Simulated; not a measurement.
Computed with DFT PBE, scalar-relativistic, plane waves, PAW. Each cell gets a short relaxation within its symmetry: 420 eV, a coarse mesh through Γ, smearing of 0.2 eV, at most 16 steps to 0.08 eV/Å and 0.8 GPa. No spin polarisation. Energies are free energies per atom, good to about 0.1 eV/atom between metallic cells, end volumes are rough, and groups of ends are read at 0.1 Å.

Two unrelaxed guesses for Sr2Pb3WC2:

Cell 1.

```cif
data_structure
_symmetry_space_group_name_H-M 'P-4m2'
_symmetry_Int_Tables_number 115
_cell_length_a 4.3042
_cell_length_b 4.3042
_cell_length_c 11.9579
_cell_angle_alpha 90.000
_cell_angle_beta 90.000
_cell_angle_gamma 90.000
_cell_volume 221.53
loop_
_atom_site_label
_atom_site_type_symbol
_atom_site_symmetry_multiplicity
_atom_site_Wyckoff_symbol
_atom_site_fract_x
_atom_site_fract_y
_atom_site_fract_z
_atom_site_occupancy
Sr1 Sr 2 g 0.00000 0.50000 0.10342 1
Pb1 Pb 2 f 0.50000 0.50000 0.76146 1
Pb2 Pb 1 d 0.00000 0.00000 0.50000 1
W1 W 1 a 0.00000 0.00000 0.00000 1
C1 C 2 g 0.00000 0.50000 0.62998 1
```

Cell 2.

```cif
data_structure
_symmetry_space_group_name_H-M 'P4mm'
_symmetry_Int_Tables_number 99
_cell_length_a 5.5270
_cell_length_b 5.5270
_cell_length_c 7.2734
_cell_angle_alpha 90.000
_cell_angle_beta 90.000
_cell_angle_gamma 90.000
_cell_volume 222.19
loop_
_atom_site_label
_atom_site_type_symbol
_atom_site_symmetry_multiplicity
_atom_site_Wyckoff_symbol
_atom_site_fract_x
_atom_site_fract_y
_atom_site_fract_z
_atom_site_occupancy
Sr1 Sr 2 c 0.50000 0.00000 0.62523 1
Pb1 Pb 2 c 0.50000 0.00000 0.09790 1
Pb2 Pb 1 a 0.00000 0.00000 0.46620 1
W1 W 1 a 0.00000 0.00000 0.07307 1
C1 C 1 a 0.00000 0.00000 0.86078 1
C2 C 1 b 0.50000 0.50000 0.73821 1
```

**Question.** Does the order of the two change on relaxation?

**Answer.** As given, cell 2 is lower by 1.28 eV/atom. Relaxed, cell 2 is lower by 0.63 eV/atom, so the order holds. Cell 1 goes from P-4m2 at 27.7 Å³/atom to P-4m2 at 26.6 Å³/atom and gains 1.26 eV/atom. Cell 2 goes from P4mm at 27.8 Å³/atom to P4mm at 29.1 Å³/atom and gains 0.61 eV/atom. The closest pair in cell 1 goes from Sr–W at 2.48 Å to Pb–C at 2.27 Å. The closest pair in cell 2 goes from W–C at 1.54 Å to W–C at 1.81 Å. At the end: counting Pb, Sr or W atoms around C (for each partner element, those within 1.25 times its shortest distance or 1.15 times the sum of covalent radii, where it is the nearest in units of that sum or under 1.3; a plus sign parts groups by distance over the sum of covalent radii; a slash parts the counts of unlike sites), cell 1 has C 4 and cell 2 has C 4/1+4. The lowest end among all the guesses of this search lies 0.24 eV/atom under the better of the two.

Spin–orbit coupling, which can matter for Pb and W, is left out.

Cost: of two of the runs behind this (PBE cell relaxation; inputs of 8 atoms), the shorter took 59 s of wall time and the longer 2.7 min, on one thread of Intel Xeon 6975P-C (Granite Rapids). Launch command: `dft run input.yaml --threads 1 --pin off --max-ram 2560MiB --backend cpu --events-out ev --progress --plain --runs-dir out`. The hosts were shared, so the times are rough. The program was a development build.
